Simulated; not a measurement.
Computed with an electronic-structure code, DFT PBE, scalar-relativistic, plane waves, PAW. All cells share a 420 eV cutoff and Γ-centred k meshes spaced at most about 0.3 Å⁻¹ (about 0.25 or finer for metals, 2π included). No spin polarisation.

Temperature and zero-point effects are left out.

Two forms of Sc3B2P were relaxed alike.

1.

```
CELL_PARAMETERS angstrom
6.37803 0.00000 0.00000
-3.18901 5.52354 0.00000
0.00000 0.00000 3.03430
ATOMIC_POSITIONS crystal
Sc 0.00000 0.50000 0.00000
Sc 0.50000 0.50000 0.00000
Sc 0.50000 0.00000 0.00000
B 0.66667 0.33333 0.50000
B 0.33333 0.66667 0.50000
P 0.00000 0.00000 0.50000
```

2.

```
CELL_PARAMETERS angstrom
3.14239 0.00000 0.00000
0.00000 3.14239 0.00000
0.00000 0.00000 11.47465
ATOMIC_POSITIONS crystal
Sc 0.00000 0.00000 0.77271
Sc 0.00000 0.00000 0.22729
Sc 0.50000 0.50000 0.50000
B 0.50000 0.50000 0.69448
B 0.50000 0.50000 0.30552
P 0.00000 0.00000 0.00000
```

Problem. Which would you expect to be lower, and how large is the difference?

Solution. Cell 1 is lower, by 211 meV/atom. Cell 1 has space group P6/mmm (No. 191), 17.8 Å³/atom and no gap on its mesh; cell 2 has space group P4/mmm (No. 123), 18.9 Å³/atom and no gap. Counting B or P atoms around Sc (for each partner element, those within 1.25 times its shortest distance or 1.15 times the sum of covalent radii, where it is the nearest in units of that sum or under 1.3; a plus sign parts groups by distance over the sum of covalent radii; a slash parts the counts of unlike sites), cell 1 has Sc 4+4 and cell 2 has Sc 2/5. The denser one is the lower, and pressure would at first widen the difference. Even the lower one lies +0.12 eV/atom against the reference forms of the elements (uncorrected), so neither is stable at this level. In cell 1, Sc is surrounded by 4 B at 2.39 Å and 6 Sc at 3.03–3.19 Å; around B lie 6 Sc at 2.39 Å; around P lie 2 P at 3.03 Å (long against covalent radii, as for large ions). In cell 2, Sc on a site of symmetry 4mm has 4 B at 2.40 Å, 1 P at 2.61 Å and 4 Sc at 3.14 Å; B is surrounded by 1 Sc at 2.23 Å and 4 Sc at 2.40 Å; around P lie 2 Sc at 2.61 Å and 4 P at 3.14 Å; 1 more site not described. Both come from invented guesses. The lowest form computed isn't among them: it has space group R-3m (No. 166), 17.9 Å³/atom and lies 257 meV/atom below the best shown.

Cells relaxed within their symmetry can be saddle points. Some structure types and database cells were kept out of the candidates from the start, so a known form may be missing.
